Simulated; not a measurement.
Level of theory: DFT PBE, scalar-relativistic, plane waves, PAW. The screen uses 420 eV, coarse Γ-centred meshes (up to 0.6 Å⁻¹ on the start cell), Gaussian smearing of 0.2 eV, tolerances of 0.08 eV/Å and 0.8 GPa and 16 steps at most, with the symmetry of each start kept. Magnetic atoms start with parallel moments. Energies are free energies per atom, good to about 0.1 eV/atom between metallic cells, end volumes are rough, and groups of ends are read at 0.1 Å.

Two trial cells of Cd3CuO, not yet relaxed:

A.

```yaml
crystal:
  lattice:
    - [3.32000, 0.00000, 0.00000]
    - [0.00000, 3.32000, 0.00000]
    - [0.00000, 0.00000, 8.10000]
  atoms:
    - { symbol: Cd, position: [0.50000, 0.50000, 0.71500] }
    - { symbol: Cd, position: [0.50000, 0.50000, 0.28500] }
    - { symbol: Cd, position: [0.00000, 0.00000, 0.00000] }
    - { symbol: Cu, position: [0.00000, 0.00000, 0.50000] }
    - { symbol: O, position: [0.50000, 0.50000, 0.00000] }
```

B.

```yaml
crystal:
  lattice:
    - [-2.88997, 3.06508, 3.16137]
    - [2.88997, -3.06508, 3.16137]
    - [2.88997, 3.06508, -3.16137]
  atoms:
    - { symbol: Cd, position: [0.27943, 0.00000, 0.27943] }
    - { symbol: Cd, position: [0.72057, 0.00000, 0.72057] }
    - { symbol: Cd, position: [0.50000, 0.50000, 0.00000] }
    - { symbol: Cu, position: [0.00000, 0.50000, 0.50000] }
    - { symbol: O, position: [0.00000, 0.00000, 0.00000] }
```

Question: Does the order of the two change on relaxation?

Answer: As given, A is lower by 0.86 eV/atom. Relaxed, A is lower by 0.28 eV/atom, so the order holds. A goes from P4/mmm at 17.9 Å³/atom to P4/mmm at 17.4 Å³/atom and gains 0.06 eV/atom. B goes from Immm at 22.4 Å³/atom to Immm at 19.2 Å³/atom and gains 0.64 eV/atom. The closest pair in A goes from Cd–O at 2.31 Å to Cd–O at 2.32 Å. The closest pair in B goes from Cd–O at 1.71 Å to Cd–O at 2.16 Å. At the end: counting Cd or Cu atoms around O (for each partner element, those within 1.25 times its shortest distance or 1.15 times the sum of covalent radii, where it is the nearest in units of that sum or under 1.3), A has O 6 and B has O 4.

No Hubbard U is applied to the 3d shell of Cu. The starting moments died out in these cells; another start or a finer mesh might hold them.

Run times: of two of the runs behind this (PBE cell relaxation; inputs of 5 atoms), the shorter took 13 s of wall time and the longer 49 s, on one thread of AMD EPYC 9R45 (Zen 5). Launch command: `dft run input.yaml --threads 1 --pin off --max-ram 2560MiB --backend cpu --events-out ev --progress --plain --runs-dir out`. The hosts were shared, so the times are rough. The program was a development build.
